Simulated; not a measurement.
Input

```yaml
crystal:
  lattice:
    - [-1.8962846156, 1.8962846156, 1.8962846156]
    - [1.8962846156, -1.8962846156, 1.8962846156]
    - [1.8962846156, 1.8962846156, -1.8962846156]
  atoms:
    - { symbol: Sn, position: [0.0, 0.0, 0.0] }
hamiltonian:
  xc: rpbe
  pseudopotentials:
    kind: paw
    paw:
      Sn: "pseudopotentials/Sn.paw"
basis:
  ecutwfc: 420
  fft_grid_basis: typed
kpoints:
  mp_grid: { grid: [13, 13, 13], shift: [0, 0, 0] }
magnetization:
  spin_polarized: false
scf:
  occupations: { method: fermi_dirac, width: 0.1 }
  lower_state_search: "off"
output:
  stress: true
```

and its output:

```
Engine: dft, x86_64-unknown-linux-gnu
Pseudopotentials: kind: paw
Pseudopotential: Sn, paw, valence charge 14, recommended cutoff 420 eV (normal) 
Functional definition: RPBE
  parameter kappa = 0.804
  parameter beta = 0.06672455060314922
  exchange = rpbe_x(kappa = kappa, mu = beta*pi^2/3)
  correlation = pbe_c(beta = beta)
Crystal: 1 atoms, lattice volume = 27.275 Å³
Basis set: ecut = 420 eV, 555 PW (Γ)
Bands: 11, of which v1, the nominal top of the filled ones, is band 7 counted from 1 (6 counted from 0)
Symmetry: 48 space group operations
Space group: Im-3m (ITA 229), of the structure as read, at distance tolerance 3.0e-5 Å
k-points: 84 of 2197
Non-local potential: Sn, projectors of the file, l = 0: 2, l = 1: 2, l = 2: 2, l = 3: 2
PAW form: soft (Blöchl's): semilocal exchange-correlation on the pseudo side does not see the compensation charge
PAW frozen core: Sn, regenerated for the run's functional, and the local potential with it (the file was generated under x = pbe(κ = 0.804, μ = 0.2195149727645171), c = pbe(β = 0.06672455060314922))
PAW one-centre angular grid: Sn, 590 points (default); XC on 64 Gauss nodes
Initial density: superposition of atomic densities (neutral atoms: chi_scale 0, normalization atom), corrected by the library's trained network
Initial wavefunctions: pseudopotential atomic-orbital guess
Functional: x = rpbe, c = pbe(β = 0.06672455060314922)
SCF iter   1: F=—  HF=-6032.694407 eV  |F-HF|=—  |Δ(HF+E_count)|=         —  Δρ=2.52e-3  dr2=8.32e-4  ethr=1.77e-3  ⟨swp⟩=5.0  Hψ=5349  notcnv=0
SCF iter   2: F=—  HF=-6032.693777 eV  |F-HF|=—  |Δ(HF+E_count)|=   6.30e-4  Δρ=1.00e-3  dr2=1.47e-4  ethr=5.94e-6  ⟨swp⟩=2.0  Hψ=2086  notcnv=0
SCF iter   3: F=—  HF=-6032.693792 eV  |F-HF|=—  |Δ(HF+E_count)|=   1.48e-5  Δρ=4.47e-4  dr2=3.77e-5  ethr=1.05e-6  ⟨swp⟩=1.0  Hψ=914  notcnv=0
SCF iter   4: F=—  HF=-6032.693800 eV  |F-HF|=—  |Δ(HF+E_count)|=   7.96e-6  Δρ=8.55e-5  dr2=2.48e-6  ethr=2.69e-7  ⟨swp⟩=1.7  Hψ=1065  notcnv=0
iter 5 did not close the SCF: its close was put off for the readings that it lacked (scf_convergence_deferred on its scf_iter line)
SCF iter   5: F=-6032.693800 eV  HF=-6032.693800 eV  |F-HF|=1.44e-8  |Δ(HF+E_count)|=   2.47e-7  Δρ=6.79e-6  dr2=8.69e-9  ethr=1.77e-8  ⟨swp⟩=2.0  Hψ=1374  notcnv=0
SCF iter   6: F=-6032.693800 eV  HF=-6032.693800 eV  |F-HF|=2.76e-10  |Δ(HF+E_count)|=   1.91e-8  Δρ=1.15e-6  dr2=1.58e-10  ethr=6.21e-11  ⟨swp⟩=2.0  Hψ=2958  notcnv=0
SCF 1 converged in 6 iterations: F = -6032.693800 eV  dr2 = 1.58e-10
SCF converged after 6 iterations
Free energy (F): -6032.693800 eV
Harris-Foulkes:  -6032.693800 eV  (|F-HF|=2.76e-10)
Internal energy: -6032.671960 eV  (E = F + TS)
E sigma→0 (E₀):  -6032.682880 eV
Entropy (-TS):   -0.021840 eV (-21.840 meV/atom)
Fermi energy:    10.902593 eV
--- Per-component energies (eV) ---
  E_band       = -80.512894
  E_kinetic    = 185.561444
  E_local      = -824.572540  (includes V_loc(G=0)·N_el)
  E_nonlocal   = -33.341928
  E_hartree    = 520.215395
  E_xc         = -383.348159
  E_vxc        = -95.440223  (∫ρ·V_xc dr)
  E_paw        = -4143.101425  (= ΣΔE_a)
  E_vpaw       = -353.150402  (= ΣTr[D̂ρ^β])
  E_aug_tail   = -0.000000  (compensation charges beyond the density's cutoff)
  E_ewald      = -1354.111024
  E_core_change = 0.026277  (= ΣΔE_core)
  E_smearing   = -0.021840  (= −TS)
  E_closure    = -0.000000  (closes the sum)
  Σ components = -6032.693800   (vs F -6032.693800, Δ=0.00e0)
--- Stress (GPa, compression-positive) ---
        2.206526      -0.000000      -0.000000
        0.000000       2.206526       0.000000
        0.000000      -0.000000       2.206526
  P = ⅓ Tr σ = 2.2065 GPa (22.065 kbar)
```

The RPBE equation of state behind this took 1.7 s on 2 threads of Intel Xeon Platinum 8175M (Skylake/Cascade Lake). The host was shared, and the program was a development build.
